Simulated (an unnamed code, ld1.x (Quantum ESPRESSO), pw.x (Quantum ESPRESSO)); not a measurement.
Equation-of-state test of one PAW potential (Ca (Z = 20))

Ca (Z = 20), PAW, made with ld1.x (Quantum ESPRESSO) 7.5 (PBE, scalar-relativistic). Core [Ne], reference 3s2 3p6 3d0 4s2 4p0. Waves: 3s (bound): rcut 1.55, rcutus 1.90 bohr; 4s (bound): rcut 1.55, rcutus 1.90 bohr; 3p (bound): rcut 1.75, rcutus 1.85 bohr; 4p (bound, empty): rcut 1.75, rcutus 1.85 bohr; 3d (bound, empty): rcut 1.90, rcutus 2.40 bohr; 3d channel at 4.65 Ry: rcut 1.90, rcutus 2.40 bohr. Local part: all-electron potential smoothed inside 1.50 bohr (lloc = -2). Core correction: a·sin(br)/r model core inside 1.10 bohr. Augmentation charge: BESSEL, radius 1.60 bohr.

Crystal test: bcc Ca in pw.x 7.5, no spin, 11³ k-points, Fermi–Dirac smearing 0.01 Ry, cutoffs 50/400 Ry. The reference is all-electron LAPW (unnamed code) with the same functional, mesh and smearing; V0 and B0 come from Birch–Murnaghan fits to the pressures at five volumes. Errors are pseudo minus all-electron; Δ is the rms difference of the E(V) curves that follow from these fits, minima aligned, over ±6 % about the mean V0. Mesh and smearing are coarse, so the numbers serve the comparison and aren't converged zero-temperature values; the lattice is a test structure that the element need not adopt.

```json
{"V (Å³/atom)": "40.073", "P all-electron (GPa)": "0.96", "P pseudo (GPa)": "0.98"}
{"V (Å³/atom)": "41.127", "P all-electron (GPa)": "0.46", "P pseudo (GPa)": "0.47"}
{"V (Å³/atom)": "42.182", "P all-electron (GPa)": "0.00", "P pseudo (GPa)": "0.02"}
{"V (Å³/atom)": "43.237", "P all-electron (GPa)": "-0.40", "P pseudo (GPa)": "-0.39"}
{"V (Å³/atom)": "44.291", "P all-electron (GPa)": "-0.77", "P pseudo (GPa)": "-0.76"}
```

All-electron: a0 = 4.386 Å (V0 = 42.19 Å³/atom), B0 = 17.2 GPa.

Pseudopotential: mean pressure error (GPa): +0.01; a0 (Å): 4.387; a0 error (%): +0.03; B0 error (%): +0.2; Δ (meV/atom): 0.1.

Q: At the middle volume, how do free energy and pressure move when the wave cutoff is lowered (ecutrho held at 400 Ry)?

A:

```json
{"cutoff (Ry)": "22", "shift of F (meV/atom)": "+188.5", "shift of P (GPa)": "-3.56"}
{"cutoff (Ry)": "30", "shift of F (meV/atom)": "+41.4", "shift of P (GPa)": "-0.22"}
{"cutoff (Ry)": "40", "shift of F (meV/atom)": "+7.0", "shift of P (GPa)": "-0.19"}
```

The run at the middle volume (56 k-points, 12 iterations) took about 27 s on one core of a shared host (Neoverse-V2, 96 threads, 377 GiB, load 18).
